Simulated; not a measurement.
## Structures of Rb3Fe: which is lowest?

Plane-wave DFT with scalar-relativistic PAW potentials, cutoff 420 eV, Γ-centred meshes chosen by cell and gap, Gaussian smearing with energies taken to zero width. Every cell was relaxed (cell and atoms) in a run of its own, within the symmetry of its start. Functional: PBE.

Relaxed structures (starts from databases or built by putting these elements on another compound's sites):
A. P6_3/mmc, 8 atoms in the computed cell, a = 8.980 Å, c = 6.595 Å; sites (symmetry × multiplicity) Rb mm2 × 6, Fe -6m2 × 2; start: built
B. Pm-3n, 8 atoms in the computed cell, a = 7.656 Å; sites (symmetry × multiplicity) Rb -4m.2 × 6, Fe m-3. × 2; start: built
C. Pm-3m, 4 atoms in the computed cell, a = 6.157 Å; sites (symmetry × multiplicity) Rb 4/mm.m × 3, Fe m-3m × 1; start: built

**Question.** Rank them by energy. Could pressure change the order?

**Answer.**
| structure | group | E − E(lowest) (meV/atom) | V (Å³/atom) | gap on mesh (eV) |
| --- | --- | --- | --- | --- |
| C | Pm-3m | 0.0 | 58.34 | 0.00 |
| A | P6_3/mmc | 14.1 | 57.57 | 0.00 |
| B | Pm-3n | 48 | 56.10 | 0.00 |

C is lowest, 14 meV/atom under A. B is denser by 2.24 Å³/atom, so pressure favours it: ΔE/ΔV, with ΔE in eV and 1 eV/Å³ = 160.2 GPa, gives about 3.4 GPa for equal enthalpy if both cells were rigid, a rough figure since the two compress differently. Other structures may lie lower than all of these, and vibrations aren't counted.

Only parallel moments were tried here. Magnetic cells started from one order each; another order can shift an energy by tens of meV per atom.

Timing: 3 timed runs behind this (PBE cell relaxation; inputs of 4 to 8 atoms) took 2.3 to 15 min of wall time each, on one thread of Arm Neoverse V2 or Intel Xeon Platinum 8488C (Sapphire Rapids). Launch command: `dft run input.yaml --threads 1 --pin off --max-ram 2560MiB --backend cpu --events-out ev --progress --plain --runs-dir out`. The hosts were shared, and the program was a development build.
